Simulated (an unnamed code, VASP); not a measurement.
# AlAs: VASP beside the unnamed code

File INCAR:

```
PREC = Accurate ; ENCUT = 520
EDIFF = 1E-6 ; ISMEAR = -1
SIGMA = 0.02 ; LREAL = False
LASPH = True ; NELM = 60
ALGO = Normal ; ISIF = 2
LWAVE = False ; LCHARG = True
GGA = PE ; LELF = True
LVHAR = True ; NBANDS = 16
```

The input KPOINTS:

```
Automatic mesh
0
Gamma
  12 12 4
```

The input POSCAR:

```
AlAs
1.0
    4.0069800254      0.0000000000      0.0000000000
   -2.0034900127      3.4701464945      0.0000000000
    0.0000000000      0.0000000000      6.4926184641
Al As
2 2
Direct
    0.3333333333      0.6666666667     -0.0007849933
    0.6666666667      0.3333333333      0.4992150067
    0.3333333333      0.6666666667      0.3757849933
    0.6666666667      0.3333333333      0.8757849933
```

Input for the unnamed code:

```yaml
crystal:
  lattice:
    - [4.0069800254, 0.0, 0.0]
    - [-2.0034900127, 3.4701464945, 0.0]
    - [0.0, 0.0, 6.4926184641]
  atoms:
    - { symbol: Al, position: [0.3333333333, 0.6666666667, -0.0007849933] }
    - { symbol: Al, position: [0.6666666667, 0.3333333333, 0.4992150067] }
    - { symbol: As, position: [0.3333333333, 0.6666666667, 0.3757849933] }
    - { symbol: As, position: [0.6666666667, 0.3333333333, 0.8757849933] }
kpoints:
  mp_grid: { grid: [12, 12, 4] }
  band_path:
    path:
      - [0.0, 0.0, 0.0]
      - [0.5, 0.0, 0.0]
      - [0.3333333333, 0.3333333333, 0.0]
      - [0.0, 0.0, 0.5]
      - [0.5, 0.0, 0.5]
      - [0.3333333333, 0.3333333333, 0.5]
      - [0.0, 0.5, 0.0]
    npoints: 1
hamiltonian:
  xc: pbe
scf:
  occupations: { method: fermi_dirac, width: 0.02 }
  n_extra_bands: 5
output:
  forces: true
  stress: true
  eigenvalues: true
```

Change from the starting cell: uniaxial_z strain -1.4%.

Alike in both runs: task single point; functional PBE; k mesh 12 × 12 × 4; occupations fermi-dirac, width 0.02 eV; no spin polarisation.

|  | VASP | unnamed code |
| --- | --- | --- |
| version | VASP 6.6.1 | unnamed code |
| potentials or method | VASP PAW PBE potentials, release 64 (Al, As) | plane waves, PAW |
| plane-wave cutoff (eV) | 520 | 420 |
| valence electrons in the cell | 16 | 36 |

|  | VASP | unnamed code | unnamed code less VASP |
| --- | --- | --- | --- |
| gap on the k mesh at the Fermi level (eV) | 1.70 | 1.71 | +0.012 |
| pressure (GPa) | 3.1 | 2.9 | -0.19 |
| largest component of the traceless stress (GPa) | 1.14 | 1.13 | -0.009 |
| rms of the force components (eV/Å) | 0.006 | 0.006 | -0.0001 |

Atom by atom the forces differ by 0.000 eV/Å (rms over components). The two sets of potentials don't hold the same shells in valence.

A k mesh can miss the band edges.

Cost of the runs:

|  | VASP | unnamed code |
| --- | --- | --- |
| wall time | not given | 3.8 s |
| run on | 1 core | 4 threads |
| processor | Intel Xeon Platinum 8488C (Sapphire Rapids) | Arm Neoverse V1 |
| launch command | `mpirun -np 1 vasp_std > vasp.out` | `dft run input.yaml --threads 4 --pin off --max-ram 3686MiB --backend cpu --events-out ev --progress --plain --runs-dir out` |

Each time is that of a single run on a shared host, so it is rough. A run may also have computed things that aren't shown. The unnamed code was a development build.
